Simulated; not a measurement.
Method: DFT PBE, scalar-relativistic, plane waves, PAW. Cutoff 420 eV, Γ-centred meshes of about 0.25 Å⁻¹ or finer for metals and 0.3 Å⁻¹ for insulators (2π included), Gaussian smearing. No spin polarisation.

Temperature and zero-point effects are left out.

Two forms of W2C3 were relaxed alike.

1.

Space group P-4m2 (No. 115). a = 2.939 Å, b = 2.939 Å, c = 5.967 Å, α = 90.00°, β = 90.00°, γ = 90.00°
```tsv
atom	site	symmetry	x	y	z
W	2g	2mm.	0.5000	0.0000	0.2518
C	1a	-4m2	0.0000	0.0000	0.0000
C	2g	2mm.	0.5000	0.0000	0.6291
```

2.

Space group P6_3/mmc (No. 194). a = 2.778 Å, b = 2.778 Å, c = 14.191 Å, α = 90.00°, β = 90.00°, γ = 120.00°
```json
{"atom": "W", "site": "4f", "symmetry": "3m.", "x": "0.3333", "y": "0.6667", "z": "0.1479"}
{"atom": "C", "site": "2b", "symmetry": "-6m2", "x": "0.0000", "y": "0.0000", "z": "0.2500"}
{"atom": "C", "site": "4f", "symmetry": "3m.", "x": "0.3333", "y": "0.6667", "z": "0.9850"}
```

Question: Which would you expect to be lower, and how large is the difference?

Answer: Cell 2 is lower, by 10 meV/atom. Cell 1 has space group P-4m2 (No. 115), 10.3 Å³/atom and no gap on its mesh; cell 2 has space group P6_3/mmc (No. 194), 9.5 Å³/atom and no gap. Counting C atoms around W (those within 1.25 times the shortest such distance or 1.15 times the sum of covalent radii), cell 1 and cell 2 both have W 7. Cell 2 holds C–C nets (shortest 1.66 Å); in cell 1 the shortest C–C distance is 2.59 Å. The denser one is the lower, and pressure would at first widen the difference. Even the lower one lies +0.67 eV/atom against the reference forms of the elements (uncorrected), so neither is stable at this level. Both come from trial cells of a structure search, whose lowest cell (Cmcm, 10.0 Å³/atom) lies 0.37 eV/atom below the lower of the two.

For metals, differences of a few meV/atom aren't resolved. Spin–orbit coupling, which can matter for W, is left out. Cells relaxed within their symmetry can be saddle points. Some structure types and database cells were kept out of the candidates from the start, so a known form may be missing.

The near-degeneracy of the two cells probably reflects a balance between quite different ways of bonding the carbon. In cell 1 the carbon atoms are isolated from one another, and a formal carbide count would take all of tungsten's valence electrons, leaving none for metal-metal bonding. The C–C bonds of cell 2 lower that demand and leave d electrons on the metal, whose layers enclose the remaining carbon in trigonal prisms, as in hexagonal WC. The gain is likely limited by strain: the nets must match the tungsten layers, and at 1.66 Å their bonds are stretched well beyond those of graphite or even diamond. Equal W coordination numbers therefore hide a real difference in bonding.

A gap of 10 meV/atom supports only a tentative order, whereas the unfavourable formation energy is much clearer and fits the absence of a stable bulk carbide richer in carbon than WC. Since WC itself forms exothermically, decomposition into WC and graphite should be more favourable still than decomposition into the elements.

Timing: 3 of the runs behind this (PBE cell relaxation; inputs of 5 to 10 atoms) took 95 s to 4.2 min of wall time each, on 1 to 4 threads of Intel Xeon Platinum 8259CL (Skylake/Cascade Lake). Launch command of the longest: `dft run input.yaml --threads 1 --pin off --max-ram 2560MiB --backend cpu --events-out ev --progress --plain --runs-dir out`. The hosts were shared, and the program was a development build.
